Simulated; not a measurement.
## AgI, relaxation

Run with:

```bash
dft run input.yaml --threads 1 --pin off --max-ram 2560MiB --backend cpu --events-out ev --progress --plain --runs-dir out
```

The input file (plane waves):

```yaml
crystal:
  lattice:
    - [0.0, 3.079919, 3.079919]
    - [3.079919, 0.0, 3.079919]
    - [3.079919, 3.079919, 0.0]
  atoms:
    - { symbol: Ag, position: [0.5, 0.5, 0.5] }
    - { symbol: I, position: [0.0, 0.0, 0.0] }
  symmetry: { tolerance: 0.0003 }
kpoints:
  mp_grid: { grid: [5, 5, 5], shift: [0, 0, 0] }
magnetization:
  spin_polarized: false
scf:
  occupations: { method: fermi_dirac }
  max_iter: 60
hamiltonian:
  pseudopotentials: { kind: paw }
  xc: r2scan
basis:
  ecutwfc: 500
  ecutrho_ratio: 0
output:
  forces: true
  stress: true
  eigenvalues: true
relax:
  max_steps: 40
  cell: {}
```

Origin of the cell: a known structure type with other elements, at an estimated volume, so it need not be a known compound.

Output:

```
Error: invalid value for `basis.ecutrho_ratio`: must be in [1, 1024]; got 0
```

Q: What went wrong?

A: It holds a density cutoff below four times the waves': `basis.ecutrho_ratio` typed as 0. The program refused the input.

The run behind this (2 atoms in its input) lasted 0.15 s of wall time on one thread of Intel Xeon 6975P-C (Granite Rapids). The host was shared, so the time is rough. The program was a development build.
